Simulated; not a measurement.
# SiP: computed properties

Computed with DFT PBE, scalar-relativistic, plane waves, PAW.

Plane waves to 420 eV, a k mesh through Γ of 14×10×12 on the computed 4-atom cell and Gaussian smearing (0.10 eV); no spin polarisation.

The structure is relaxed at this level of theory with its symmetry kept, and needn't be the ground state of this composition.

Space group Pmma (No. 51), orthorhombic, a = 3.318 Å, b = 4.948 Å, c = 3.937 Å. Si is surrounded by 2 P at 2.49 Å, 2 Si at 2.49 Å and 2 Si at 2.66 Å; around P lie 2 P at 2.25 Å and 2 Si at 2.49 Å.

| Quantity | Value |
| --- | --- |
| Volume per atom | 109.1 bohr³ |
| Formation energy from the elements' standard states (uncorrected) | +0.157 eV/atom |
| Kohn–Sham band gap | none (metal) |
| Density of states at the Fermi level | 1.4 states/eV per cell |
| Orbital (Löwdin) character within 0.5 eV of the Fermi level | Si 3p 46 %, P 3p 30 %, Si 3s 12 %, unprojected 6 % |
| Bader charge by site (e) | Si (2 in the cell) 0.30, P (2 in the cell) -0.30 |

The cell was found from a structure generator's guess, not taken from experiment. Löwdin shares on free-atom orbitals overweight diffuse shells.

Wall time of the runs with 4 atoms in the input, where recorded: PBE single point, 83 s; PBE cell relaxation, 1.9 min. They ran on one thread of Arm Neoverse V2. The times give a sense of scale, and aren't a controlled comparison. The hosts were shared with other jobs. The program was a development build.
